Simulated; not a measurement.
## Be started on a Pb site next to Pb started in the widest void in rocksalt PbS, 65 atoms, charge 0

All numbers come from an electronic-structure code (PAW, plane waves, no spin–orbit coupling) at the single k point (¼, ¼, ¼) without its symmetry partners. The atoms were relaxed with PBEsol in a fixed cell; other functionals are single points on those atoms unless said otherwise. The valence top and gap of the host come from its small cell on a dense mesh, with the band extrema sought between the mesh points, lined up by the mean potential, PBEsol gap 0.19 eV, HSE06 gap 0.71 eV.

Cell: a = 11.800 Å, b = 11.800 Å, c = 11.800 Å, α = 90.00°, β = 90.00°, γ = 90.00°.

Nearest atoms after relaxation, from the placed atom (for vacancies from the middle of the vacant sites): S at 2.11 Å, S at 2.11 Å, S at 2.12 Å, Pb at 2.48 Å, Pb at 3.36 Å, Pb at 3.36 Å, Pb at 3.36 Å.

Chemical potentials μ are those of reference phases of the elements at zero temperature by the same functional (the usual solids, diamond for C, grey Sn, and the molecules H2, N2, O2, F2, Cl2, Br2 and S8).

```
functional  E(defect) − E(host) − Σ nμ + q·E_VBM (eV)  monopole (eV)  alignment (eV)  formation energy at E_F = VBM (eV)  moment (μB)            wall time, shared host
    PBEsol                                       1.46           0.00            0.00                                1.46  0 (no spin)  16 s on NVIDIA H100 (relaxation)
     HSE06                                       1.66           0.00            0.00                                1.66  0 (no spin)               62 s on NVIDIA H100
```

HSE06 one-electron levels near the gap (the ten most localised at most), from the host's valence top:

```
level (eV)  spin  filling  atoms sharing it  element of the atom with most weight
      0.64  both     2.00              11.3                                    Pb
```

The charge may sit partly in a band of the host, at the cell's one k point and not at the band edge; then the formation energy is too high and the charge correction doesn't apply as it stands.

All elements are taken at their own reference at once; growth conditions shift these energies, within the limits that competing phases set.

One k point and a cell of this size can leave errors of several tenths of an eV in such numbers.
